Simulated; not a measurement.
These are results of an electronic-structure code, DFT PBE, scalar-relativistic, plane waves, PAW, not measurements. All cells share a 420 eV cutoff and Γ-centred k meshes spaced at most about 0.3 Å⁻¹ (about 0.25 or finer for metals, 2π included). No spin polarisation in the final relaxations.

All energies are static (0 K, no zero-point motion). All come from trial cells, and lower structures may exist.

**Question.** Which of these relaxed structures of TeO5 is the lowest in energy?
A.

```xyz
6
Lattice="-2.2017 2.2017 4.4277 2.2017 -2.2017 4.4277 2.2017 2.2017 -4.4277" Properties=species:S:1:pos:R:3 pbc="T T T"
Te    0.0000    0.0000    0.0000
O     2.2017    0.0000    0.7433
O     0.0000    2.2017    0.7433
O     0.0000    2.2017    3.6844
O     2.2017    0.0000    3.6844
O     0.0000    0.0000    4.4277
```

B.

```xyz
6
Lattice="4.2665 0.0000 0.0000 -2.1333 3.6949 0.0000 0.0000 0.0000 6.1614" Properties=species:S:1:pos:R:3 pbc="T T T"
Te    0.0000    0.0000    3.0807
O     0.0000    2.4633    0.0000
O     2.1333    1.2316    0.0000
O     2.1333    0.0000    3.0807
O    -1.0666    1.8475    3.0807
O     1.0666    1.8475    3.0807
```

C.

```xyz
6
Lattice="3.7970 0.0000 0.0000 -1.8985 3.2883 0.0000 0.0000 0.0000 5.9553" Properties=species:S:1:pos:R:3 pbc="T T T"
Te    0.0000    0.0000    0.0000
O     1.8985    0.0000    2.9776
O     0.9493    1.6442    2.9776
O    -0.9493    1.6442    2.9776
O     0.0000    2.1922    0.0000
O     1.8985    1.0961    0.0000
```

**Answer.** A. It has space group I4/mmm (No. 139); the next, C, with space group P6/mmm (No. 191), lies 119 meV/atom higher. Counting O atoms around Te (those within 1.25 times the shortest such distance or 1.15 times the sum of covalent radii, 1.27 where that leaves under three), the lowest has Te 8 and the next has Te 6. The lowest holds O–O pairs (shortest 1.49 Å, as in peroxide); in the next the shortest O–O distance is 1.90 Å. Even the lowest lies +0.84 eV/atom against the elements.

No dispersion correction is applied, so the spacing and binding between layers, chains or molecules are poorly described (I4/mmm, P6/mmm at 12.4 Å³/atom, P6/mmm at 16.2 Å³/atom), and this can change margins and order among such cells. These runs have no spin–orbit coupling, which can matter for Te. O stands nearly free of neighbours here, and without spin polarisation the energy of such atoms comes out too high. A magnetic state wasn't ruled out in cells without spin, among them P6/mmm at 12.4 Å³/atom, P6/mmm at 16.2 Å³/atom. Cells relaxed within their symmetry can be saddle points. Some types were kept out of the candidates beforehand, so the set may lack a known form.

Timing: 3 of the runs behind this (PBE cell relaxation; inputs of 6 atoms) took 68 s to 5.2 min of wall time each, on one thread of Intel Xeon at 2.5 GHz (Skylake/Cascade Lake). Launch command: `dft run input.yaml --threads 1 --pin off --max-ram 2560MiB --backend cpu --events-out ev --progress --plain --runs-dir out`. The hosts were shared, and the program was a development build.
